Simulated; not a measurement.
Theory: DFT PBE, scalar-relativistic, plane waves, PAW. All cells share a 420 eV cutoff and Γ-centred k meshes spaced at most about 0.3 Å⁻¹ (2π included). No spin polarisation in the final relaxations.

Temperature and zero-point effects are left out.

Two forms of MgF₂ were relaxed alike.

1. Space group Pbcn (No. 60), orthorhombic, a = 4.662 Å, b = 5.644 Å, c = 5.123 Å. Around Mg lie 6 F at 2.00–2.06 Å; F is surrounded by 3 Mg at 2.00–2.06 Å.

2. Space group P-31m (No. 162), trigonal, a = 5.108 Å, c = 4.463 Å. Mg on a site of symmetry 32 has 6 F at 2.01 Å; Mg on a site of symmetry -3m has 6 F at 2.06 Å; around F lie 3 Mg at 2.01–2.06 Å.

Problem. Which would you expect to be lower, and how large is the difference?

Solution. Cell 1 is lower, by 33 meV/atom. Cell 1 has space group Pbcn (No. 60), 11.2 Å³/atom and a gap of 7.02 eV on its mesh; cell 2 has space group P-31m (No. 162), 11.2 Å³/atom and a gap of 6.83 eV. Both come from invented guesses. The part of the Crystallography Open Database at hand lists MgF2 in space groups No. 136, 205; no cell shown has one of them.

Kohn–Sham gaps at this level usually fall short of measured ones. With atoms moved at random, Pbcn came back. Other cells relaxed within their symmetry can be saddle points.

Cost: of two of the runs behind this (PBE cell relaxation; inputs of 9 to 12 atoms), the shorter needed 46 s of wall time and the longer 3.2 min, on one thread of Arm Neoverse V1 or Arm Neoverse V2. Launch command: `dft run input.yaml --threads 1 --pin off --max-ram 2560MiB --backend cpu --events-out ev --progress --plain --runs-dir out`. The hosts were shared with other jobs. The program was a development build.
